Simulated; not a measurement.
# Kick test of a cell of Ga2O3

It was reached by relaxing an invented guess, and it needn't be the stable form of this composition.

Level of theory: DFT PBE, scalar-relativistic, plane waves, PAW. Plane waves to 420 eV, a k mesh through Γ of 10×10×10 on the computed 5-atom cell and Gaussian smearing (0.02 eV); no spin polarisation.

The cell below (5 atoms, space group Imm2 (No. 44)) is relaxed within its symmetry.

```yaml
crystal:
  lattice:
    - [-1.58167, 5.00026, 2.37390]
    - [1.58167, -5.00026, 2.37390]
    - [1.58167, 5.00026, -2.37390]
  atoms:
    - { symbol: Ga, position: [0.66576, 0.00180, 0.66395] }
    - { symbol: Ga, position: [0.33785, 0.00180, 0.33604] }
    - { symbol: O, position: [0.90735, 0.69639, 0.21096] }
    - { symbol: O, position: [0.48543, 0.69639, 0.78904] }
    - { symbol: O, position: [0.35361, 0.85361, 0.50000] }
```

For the test a repeat of it with 10 atoms (edges 3.16, 5.76, 8.84 Å) was strained at random (σ = 1.5 % a component), the atoms were moved at random (σ = 0.05 Å), and all was relaxed again on a coarse 4×4×4 mesh (in the run’s order of axes) with 0.10 eV smearing, with no symmetry imposed.

Question: What happens?

Answer: It returns, within 1 meV/atom of the unmoved cell on that mesh and with the same symmetry when read at 0.1 Å (P1 at 0.01 Å, so small strains and shifts remain). So it is stable against the distortions that fit this cell and that this random move excites. Modes that don't fit the cell aren't tested.

Wall times, where recorded: PBE single point (10 atoms), 22 s; PBE cell relaxation (2 runs, 5 to 10 atoms), 89 s to 3.8 min each. They ran on one thread of Intel Xeon Platinum 8259CL (Skylake/Cascade Lake). Launch command: `dft run input.yaml --threads 1 --pin off --max-ram 3072MiB --backend cpu --events-out ev --progress --plain --runs-dir out`. This isn't a like-for-like benchmark. The hosts were shared with other jobs. The program was a development build.
